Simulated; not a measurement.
**MgS: input and output**

Input file of the program:

```yaml
crystal:
  lattice:
    - [0.000754, 2.824788, 2.824339]
    - [2.824068, 0.000505, 2.824588]
    - [2.824558, 2.825527, 1.5e-05]
  atoms:
    - { symbol: Mg, position: [0.015162, 0.966584, 0.03117], spin: 0.5 }
    - { symbol: S, position: [0.552873, 0.50239, 0.540734], spin: 0.5 }
kpoints:
  mp_grid: { grid: [6, 6, 6], shift: [0.0, 0.0, 0.0] }
magnetization:
  spin_polarized: true
scf:
  occupations: { method: fermi_dirac, width: 0.0724 }
  lower_state_search: "off"
  max_iter: 200
hamiltonian:
  pseudopotentials: { kind: paw }
  xc: pbe
basis:
  ecutwfc: 420
  fft_grid_basis: typed
total_charge: -1.0
output:
  forces: true
  stress: true
  eigenvalues: true
  bader: true
  populations: true
  elf: true
  write_potential: true
  volumetric_format: npy
  dos:
    e_range: [-12, 8]
    de: 0.05
    projected: { site_lists: { Mg: [Mg], S: [S] } }
checkpoint:
  read: saved_state
```

The saved state is an earlier solution for the same cell, perhaps on another mesh. The state carries no moments; the state need not be the lowest.

Excerpt of what it printed:

```
Pseudopotentials: kind: paw
Pseudopotential: Mg, paw, valence charge 10, recommended cutoff 420 eV (normal), Mg.paw
Pseudopotential: S, paw, valence charge 6, recommended cutoff 420 eV (normal), S.paw
Functional definition: PBE
  exchange = pbe_x(kappa = kappa, mu = beta*pi^2/3)
  correlation = pbe_c(beta = beta)
Crystal: 2 atoms, lattice volume = 45.063 Å³
Basis set: ecut = 420 eV, 893 PW (Γ), exchange–correlation on 54×54×54 points (8 copies of the dense FFT grid, shifted against one another)
Bands: 13, of which v1, the nominal top of the filled ones, is band 9 counted from 1 (8 counted from 0)
Symmetry: 1 space group operations
Space group: P1 (ITA 1), of the structure as read, at distance tolerance 3.6e-5 Å
Magnetic group: BNS 1.1 (UNI 1), of the structure as read, at distance tolerance 3.6e-5 Å
k-points: 112 of 216 (time reversal used)
Initial density: read from a saved state, or passed on in memory by an earlier SCF of this step, an earlier step, the calling program or the single point that the run made first
Starting moments: Σ|m| = 1 μB on 2 of 2 sites; this step starts from the density that it was given
Functional: x = pbe(κ = 0.804, μ = 0.2195), c = pbe(β = 0.0667)
Magnetization:  0.0000 μB (8.5000 up, 8.5000 down)
Absolute magnetization: 0.0000 μB (∫|ρ↑−ρ↓|, with the PAW one-centre terms)
Spin contamination: 0.0000 ħ² per cell (⟨S²⟩ above its minimum at these occupations)
Per-site moments (μB) at R_I (Å): [(-7.174e-8, 1.0821), (-2.025e-7, 1.0821)]
Free energy (F): -2821.0797 eV
Harris-Foulkes:  -2821.0797 eV  (|F-HF|=4.55e-12)
Internal energy: -2821.0468 eV  (E = F + TS)
E sigma→0 (E₀):  -2821.0632 eV
Entropy (-TS):   -0.0328 eV (-16.424 meV/atom)
Fermi energy:    7.7604 eV
--- Forces (eV/Å), atoms counted from 1 ---
  atom   1  Mg     0.0169     0.0183     0.0721
  atom   2  S     -0.0169    -0.0183    -0.0721
--- Stress (GPa, compression-positive) ---
       -4.3480       0.0706       0.0816
        0.0706      -4.3122       0.0810
        0.0816       0.0810      -3.3972
  P = ⅓ Tr σ = -4.0191 GPa (-40.191 kbar)
--- Löwdin populations: 2 sites ---
  site symbol       q [e]    m [muB]
     0     Mg      9.1561     0.0000
     1      S      7.4188     0.0000
  spilling = 0.0250 (of n_electrons = 17.0000)
--- Bader charges: 2 sites ---
  site symbol  charge [e]  shift [e]    m [muB]
     0     Mg      1.1506     0.0005     0.0000
     1      S     -2.1506     0.0005     0.0000
```

Origin: a cell with some sites substituted, so it need not be a known compound. Caveats: the k mesh is coarse if the cell is a metal; charged cell with a uniform background.

The run behind this (2 atoms in its input) took 72 s on one thread (processor not recorded). The program was a development build.
